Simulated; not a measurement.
This run works on a proposed trial structure, not on a known crystal.

Input and command of a plane-wave DFT calculation:

```yaml
crystal:
  lattice:
    - [6.6105067563, -3.5624118666, 0.0551370485]
    - [6.6105067563, 3.5624118666, 0.0551370485]
    - [-0.071284765, 0.0, 7.4596150444]
  atoms:
    - { symbol: C, position: [0.1895772799, 0.3282715761, 0.315303416] }
    - { symbol: C, position: [0.3401055127, 0.196357742, 0.1907809576] }
    - { symbol: C, position: [0.803642258, 0.6598944873, 0.8092190424] }
    - { symbol: C, position: [0.6717284239, 0.8104227201, 0.684696584] }
    - { symbol: "N", position: [0.014713021, 0.0269601773, 0.0639949507] }
    - { symbol: "N", position: [0.9730398227, 0.985286979, 0.9360050493] }
    - { symbol: "N", position: [0.062429746, 0.4411558115, 0.4205376985] }
    - { symbol: "N", position: [0.4676184441, 0.0856989602, 0.0848627335] }
    - { symbol: "N", position: [0.9143010398, 0.5323815559, 0.9151372665] }
    - { symbol: "N", position: [0.5588441885, 0.937570254, 0.5794623015] }
basis:
  ecutwfc: 420
kpoints:
  mp_grid: { grid: [4, 4, 4] }
hamiltonian:
  xc: pbe
scf:
  occupations: { method: gaussian, width: 0.02 }
  n_extra_bands: 25
output:
  forces: true
  stress: true
  eigenvalues: true
  populations: true
  dos: { projected: true, de: 0.02, nscf_kmesh: { grid: [6, 6, 6] } }
  bader: false
  write_density: true
  write_potential: true
  elf: true
  volumetric_format: npy
```

```bash
dft run input.yaml --threads 1 --pin off --max-ram 2560MiB --backend cpu --events-out ev --progress --plain --runs-dir out
```

Processor: AMD EPYC (Zen 3), 1 thread, on a host shared with other jobs.

Task: Estimate time, memory and problem size.

Result: About 4.4 min, peak memory 0.96 GiB. It solves 48 bands at 24 k points (after reduction by symmetry) with about 6859 plane waves, in 8 SCF iterations.
